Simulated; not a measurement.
# two structures of AlCu3: a comparison of enthalpies under pressure

Computed with the Python package of the program (0.2.0).

Notebook, run cell by cell (the value of a cell's last expression is shown):

**Cell 1**
```python
import warnings

import dft as az
import numpy as np
import pandas as pd
```

**Cell 2**
```python
def reo3(a_site, b_site, a):
    return (
        az.Lattice.cubic(a)
        .space_group(221)
        .atom(a_site, (0, 0, 0))
        .atom(b_site, (0.5, 0, 0))
    )
```

**Cell 3**
```python
def cu3au(A, B, a):
    return (
        az.Lattice.cubic(a)
        .space_group(221)
        .atom(A, (0, 0, 0))
        .atom(B, (0, 0.5, 0.5))
    )
```

**Cell 4**
```python
def run_phase(name, crystal, pressure=0.0):
    calc = (
        crystal.calculation()
        .functional(az.Functional.PBESOL)
        .accuracy('medium')
        .scf(lower_state_search='off')
        .basis(500)
        .kpoints(spacing=0.26)  # the mesh must be finer for metals
        .occupations('cold', width=0.1)  # the run then minimises F = E - TS
    )
    calc = calc.relax(force_tolerance=0.01, max_steps=60, cell=True, pressure=pressure)
    return calc.run()
```

**Cell 5**
```python
def volume_per_atom(outcome):
    return abs(np.linalg.det(outcome.lattice.cell_ang)) / len(outcome.lattice.sites)
```

**Cell 6**
```python
warnings.simplefilter('ignore')
```

**Cell 7**
```python
phases = {}
phases['ReO3'] = reo3('Al', 'Cu', 3.97)
phases['Cu3Au'] = cu3au('Al', 'Cu', 3.64)
```

**Cell 8**
```python
# H = E + PV, with 1 eV per cubic angstrom equal to 160.2 GPa
pressures = [0, 10, 20, 30]
enthalpy, volume = {name: [] for name in phases}, {name: [] for name in phases}
for p in pressures:
    for name, crystal in phases.items():
        o = run_phase(name, crystal, pressure=p)
        volume[name].append(volume_per_atom(o))
        enthalpy[name].append(o.report['energy_sigma0_ev'] / len(o.lattice.sites) + p * volume[name][-1] / 160.21766)
gap = np.array(enthalpy['Cu3Au']) - np.array(enthalpy['ReO3'])
rows = [(p, va, vb, 1000 * d) for p, va, vb, d in zip(pressures, volume['ReO3'], volume['Cu3Au'], gap)]
print(pd.DataFrame(rows, columns=['P (GPa)', 'V ReO3 (A^3/atom)', 'V Cu3Au (A^3/atom)', 'H(Cu3Au) - H(ReO3) (meV/atom)']).round(4).to_string(index=False))
crossings = [p0 - g0 * (p1 - p0) / (g1 - g0) for p0, p1, g0, g1 in zip(pressures, pressures[1:], gap, gap[1:]) if g0 * g1 < 0]
print('crossing near', [round(float(p), 1) for p in crossings], 'GPa') if crossings else print('no crossing in this range')
```
Output:
```text
 P (GPa)  V ReO3 (A^3/atom)  V Cu3Au (A^3/atom)  H(Cu3Au) - H(ReO3) (meV/atom)
       0            23.5156             11.9703                     -1405.2477
      10            19.7460             11.3064                     -2013.8693
      20            17.7744             10.8007                     -2490.9169
      30            16.4636             10.3948                     -2896.5500
no crossing in this range
```

What to keep in mind:
- These settings explore the input space; cutoff and mesh may be short of convergence.
- At a fixed pressure a relaxation lowers the enthalpy F + PV, while F alone can rise.
- For the metals among these phases the mesh is modest: differences between phases can be off by up to 40 meV an atom.
- Only these two structures are compared, at zero temperature and with their symmetry kept; either may be hypothetical, and another phase may be lower than both. Differences under about 40 meV an atom lie within the error of mesh and functional.
- The cells are prototypes set up for this calculation and needn't exist.
- Wall time of the script: 110 s on 1 thread of Intel(R) Xeon(R) Platinum 8375C CPU @ 2.90GHz (Ice Lake), on a shared host, peak memory 0.55 GiB.
